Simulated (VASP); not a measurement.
**Si16N15O8 (a cell with a defect): single point with PBEsol**

Crystal: Si16N15O8 (a cell with a defect).

```xyz
39
Lattice="0.0000 -5.5169 -4.8648 8.9209 0.0000 -4.8648 8.9209 -5.5169 0.0000" Properties=species:S:1:pos:R:3 pbc="T T T"
Si    6.0241   -1.8742   -3.5445
Si   10.5103   -4.6706   -3.5784
Si    1.5868   -4.7015   -3.5276
Si    6.0140   -7.4246   -3.5305
Si   11.8240   -3.5715   -6.0115
Si   16.2650   -6.3227   -5.9765
Si    7.3631   -6.3257   -5.9465
Si   11.8305   -9.1315   -5.9931
Si    1.5672   -0.8374   -1.1222
Si    6.0604   -3.5521   -1.1155
Si    6.0577   -3.5777   -5.9683
Si   10.5491   -6.3606   -5.9105
Si    7.3319   -4.6689   -3.5389
Si   11.8096   -7.4385   -3.5776
Si   11.7950   -7.4406   -8.4073
Si   16.2872  -10.1684   -8.3980
N     6.4547   -2.0392   -1.8792
N    10.9225   -4.8717   -1.9282
N    10.9357   -4.8713   -6.7103
N    15.3377   -7.5729   -6.7242
N     6.9513   -0.6368   -4.3013
N    11.4230   -3.4461   -4.3420
N     2.4816   -3.4210   -4.3127
N     6.8891   -6.1588   -4.2943
N     6.4452   -3.3925   -4.2888
N    10.8890   -6.1941   -9.1801
N    15.3731   -8.9199   -9.1638
N     2.4617   -2.0735   -1.9230
N     6.9796   -4.8035   -1.8637
N     7.0023   -4.8145   -6.7192
N    11.4129   -7.6171   -6.7235
O     4.4360   -1.5180   -3.8316
O     8.9379   -4.5119   -3.8554
O     8.9439   -4.3576   -8.6301
O    13.3635   -7.1421   -8.6544
O     4.4835   -3.8408   -1.3808
O     8.9141   -6.6567   -1.3590
O     8.9638   -6.6822   -5.9947
O    13.4063   -9.4421   -6.2075
```

The cell was built by a generator and needn't be a form met in nature.

| Quantity | Value |
| --- | --- |
| Program | VASP 6.6.1 |
| Task | single point |
| Functional | PBEsol |
| Potentials or basis | VASP PAW PBE potentials, release 64 (Si, N, O) |
| Cutoff | 520 eV |
| k mesh | 1 × 1 × 1, shifted |
| Occupations | fermi-dirac, width 0.01 eV |
| Spin | no spin polarisation |

```
Largest force          : 0.289 eV/Å
Band gap on the k mesh : none (metal or under the smearing width)
```

Forces in eV/Å, atoms in the order of the input:
```
Si   0.090 -0.045 -0.038
Si   0.128  0.025  0.052
Si   0.076  0.048  0.015
Si   0.110 -0.018 -0.045
Si  -0.009 -0.002 -0.089
Si  -0.041 -0.038  0.052
Si  -0.026 -0.030  0.035
Si  -0.031 -0.005  0.055
Si   0.020  0.007 -0.014
Si   0.046  0.005  0.032
Si   0.027  0.001  0.053
Si   0.048  0.009  0.011
Si  -0.065 -0.001 -0.063
Si  -0.013  0.102 -0.017
Si  -0.038  0.015 -0.007
Si  -0.098 -0.033 -0.052
N   -0.002  0.004  0.046
N    0.002 -0.025 -0.081
N   -0.021 -0.008 -0.041
N   -0.007  0.016  0.019
N    0.021  0.036 -0.016
N   -0.071 -0.085  0.267
N   -0.048 -0.120 -0.219
N    0.013  0.008 -0.009
N   -0.023  0.033 -0.013
N    0.015 -0.003 -0.010
N   -0.017  0.018 -0.033
N   -0.014 -0.040  0.076
N    0.005  0.022  0.046
N    0.002  0.009  0.036
N   -0.012  0.030  0.071
O    0.014  0.007 -0.025
O   -0.030 -0.007 -0.029
O    0.013  0.006 -0.009
O   -0.018  0.015 -0.006
O   -0.022 -0.001 -0.019
O   -0.008  0.017 -0.008
O   -0.011  0.020 -0.008
O   -0.003  0.009 -0.016
```

Levels at points of the mesh, in eV from the Fermi level:
| k point | band 90 | band 91 | band 92 | band 93 | band 94 | band 95 |
| --- | --- | --- | --- | --- | --- | --- |
| (0.25, 0.25, 0.25) | -0.49 | -0.44 | -0.40 | 0.00 | 3.17 | 3.40 |

Wall time 10 min on 1 thread of Intel(R) Xeon(R) Platinum 8375C CPU @ 2.90GHz (Ice Lake) (shared host), peak memory 0.8 GiB.

Caveat: the cell carries a net charge on a neutralising background, which shifts energy and pressure; the cell is charged against a uniform background, so pressure and absolute levels hang on convention; the PAW data sets were made with another functional, which shifts forces and pressure a little; an odd number of electrons without spin polarisation forces a metal; a magnetic or distorted state may lie lower.
